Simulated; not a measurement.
## Charge transition levels of Fe started on a Si site in β-Si3N4 (first site at 0.232, 0.406, 0.417 in fractions of the cell)

Supercell of 42 atoms (a = 7.625 Å, b = 7.625 Å, c = 8.731 Å, α = 90.00°, β = 90.00°, γ = 120.00°), the single k point (¼, ¼, ¼) without its symmetry partners, the program with PAW and plane waves, without spin–orbit coupling. Each charge state was relaxed with PBEsol; where several starts ran, each row takes the lowest. The valence top and gap of the host come from its small cell on a dense mesh, with the band extrema sought between the mesh points, lined up by the mean potential. Energies hold the monopole and alignment terms (assumed dielectric constant 8) and put the Fermi level at the host's valence top.

PBEsol (host gap 4.19 eV):

| charge | energy less that of q = +1 (eV) | moment (μB) | nearest atoms to the placed atom or the middle of the vacant sites (Å) |
| --- | --- | --- | --- |
| +1 | 0.000 | 1.0 | N 1.73, N 1.77, N 1.77, N 1.77 |
| 0 | 0.325 | 4.0 | N 1.81, N 1.81, N 1.84, N 1.84 |
| −1 | 1.284 | 5.0 | N 1.87, N 1.87, N 1.88, N 1.89 |
| −2 | 4.507 | 4.0 | N 1.90, N 1.90, N 1.91, N 1.94 |

Task: Where do the PBEsol transition levels lie? A level (q/q′) is [E(q′) − E(q)]/(q − q′).

Result: Among the charges computed, from the valence top: (+1/0) at 0.32 eV; (0/−1) at 0.96 eV; (−1/−2) at 3.22 eV.

Among the computed charges, iron on the silicon site is amphoteric, with a donor level low in the gap, an acceptor level also low, and a second acceptor level high in the gap. The singly negative state therefore covers the widest range of Fermi levels, from 0.96 to 3.22 eV. Its moment of 5.0 μB fits high-spin Fe(III) with a half-filled d shell. The next electron must enter a minority-spin orbital and forgo exchange stabilisation, which explains the wide separation between the two acceptor levels.

The Fe–N distances lengthen with every added electron, but least in the last step. This suggests that the final electron enters an e-like orbital, which in a near-tetrahedral field is less antibonding than the t2-like ones. The moment of 1.0 μB in the positive state points to a low-spin d³ configuration, so the donor transition probably combines electron capture with a spin change. These levels don't show whether iron prefers the silicon site to an interstitial one.

Time and hardware: 9 of the runs behind this took 1.9 to 33 s of wall time each (median 6.9 s), on 2 to 8 threads of AMD EPYC 7R13 or Arm Neoverse V2, plus one NVIDIA GB300 or H100 GPU for 6 of the runs. For example: PBEsol single point (5 runs), 1.9 to 6.9 s each on 7 to 8 threads, plus one NVIDIA GB300 GPU for 2 of the runs; PBEsol relaxation (42 atoms), 33 s on one NVIDIA H100 GPU, with 2 threads. Launch command of the longest: `dft run in.yaml --threads 2 --pin off --max-ram 30400MiB --runs-dir r --events-out ev --progress --plain --backend cuda --devices 0, --max-vram 18GiB`. The times give a sense of scale, and aren't a controlled comparison. The machines were shared with other jobs. The program was a development build.
